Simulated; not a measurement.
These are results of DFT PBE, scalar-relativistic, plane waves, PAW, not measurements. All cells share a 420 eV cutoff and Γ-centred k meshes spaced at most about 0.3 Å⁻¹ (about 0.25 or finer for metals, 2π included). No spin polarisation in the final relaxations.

Temperature and zero-point effects are left out.

Two forms of BeZnSe₂ were relaxed alike.

A.

```xyz
4
Lattice="4.8760 0.0000 0.0000 -2.4380 4.2227 0.0000 0.0000 0.0000 4.4715" Properties=species:S:1:pos:R:3 pbc="T T T"
Be    0.0000    0.0000    2.2358
Zn    0.0000    0.0000    0.0000
Se    0.0000    2.8152    0.0000
Se    2.4380    1.4076    0.0000
```

B.

```xyz
8
Lattice="3.7210 0.0000 0.0000 0.0000 3.7210 0.0000 0.0000 0.0000 15.0307" Properties=species:S:1:pos:R:3 pbc="T T T"
Be    0.0000    1.8605    8.3216
Be    1.8605    0.0000    6.7090
Zn    0.0000    0.0000    0.0000
Zn    1.8605    1.8605    0.0000
Se    0.0000    1.8605    1.6439
Se    1.8605    0.0000   13.3867
Se    0.0000    1.8605    6.1649
Se    1.8605    0.0000    8.8657
```

Question: Which form is favoured at zero pressure, and by what margin per atom?

Answer: B is lower, by 1.04 eV/atom. A has space group P6/mmm (No. 191), 23.0 Å³/atom and no gap on its mesh; B has space group P4/nmm (No. 129), 26.0 Å³/atom and a gap of 0.95 eV. Counting Se atoms around Be and Zn (those within 1.25 times the shortest such distance or 1.15 times the sum of covalent radii; a plus sign parts nearer from farther groups; the shortest distance is added where it is long for a bond), A has Be 12 from 3.6 Å, Zn 6 and B has Be 1+4, Zn 4. Both come from invented guesses. A third cell relaxed alike, in P-4m2, lies 0.44 eV/atom below the lower of the two.

No dispersion correction is applied, so the spacing and binding between layers, chains or molecules are poorly described (P4/nmm), and this can change margins and order among such cells. Kohn–Sham gaps at this level usually fall short of measured ones. A magnetic state wasn't ruled out in cells without spin, among them P6/mmm. Cells relaxed within their symmetry can be saddle points.

Timing: 3 of the runs behind this (PBE cell relaxation; inputs of 4 to 8 atoms) needed 55 s to 2.4 min of wall time each, on one thread of AMD EPYC 7R43 (Zen 3) or Intel Xeon Platinum 8488C (Sapphire Rapids). Launch command: `dft run input.yaml --threads 1 --pin off --max-ram 2560MiB --backend cpu --events-out ev --progress --plain --runs-dir out`. The hosts were shared, so the times are rough. The program was a development build.
